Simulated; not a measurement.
This BaClF structure is the end of a relaxation. The cell was relaxed from a distorted copy of a database structure.

All numbers below come from an electronic-structure code, DFT PBE, scalar-relativistic, plane waves, PAW. Cutoff 420 eV, Γ-centred mesh, Gaussian smearing, no spin polarisation.

```
Ba Cl F
1.0
     4.42809    0.00000    0.00000
     0.00000    4.42809    0.00000
     0.00000    0.00000    7.33480
Ba Cl F
2 2 2
Direct
  0.50000 0.00000 0.79561
  0.00000 0.50000 0.20439
  0.00000 0.50000 0.64677
  0.50000 0.00000 0.35323
  0.00000 0.00000 0.00000
  0.50000 0.50000 0.00000
```

The zero of energy is the elements' standard structures at the same level (Cl₂, F₂ as molecules); no fitted shifts are applied.

Question: Find its symmetry and describe it.

Answer: P4/nmm (No. 129), the matlockite type. Conventional cell: a = 4.428 Å, c = 7.335 Å. Ba is surrounded by 4 F at 2.67 Å and 5 Cl at 3.24–3.32 Å; Cl is surrounded by 5 Ba at 3.24–3.32 Å and 4 F at 3.41 Å; F is surrounded by 4 Ba at 2.67 Å, 4 F at 3.13 Å and 4 Cl at 3.41 Å.

Question: What is its formation energy per atom?

Answer: −3.301 eV/atom. Whether it is stable depends on the other phases of the system, which aren't compared here.

Question: Is it a metal?

Answer: No, the gap on the 6×6×4 mesh is 5.44 eV.

The last run used a 6×6×4 mesh (in the run's order of axes) for its 6-atom cell and Gaussian smearing of 0.02 eV. Kohn–Sham gaps at this level usually fall short of measured ones. A later test with randomly moved atoms came back to the same energy, though modes that don't fit the test's cell weren't probed.

Wall times with 6 atoms in the input, where recorded: PBE single point, 7.3 s; PBE cell relaxation (2 runs), 20 to 42 s each. They ran on one thread of Intel Xeon Platinum 8488C (Sapphire Rapids). Launch command: `dft run input.yaml --threads 1 --pin off --max-ram 2560MiB --backend cpu --events-out ev --progress --plain --runs-dir out`. The times give a sense of scale, and aren't a controlled comparison. The hosts were shared, so the times are rough. The program was a development build.
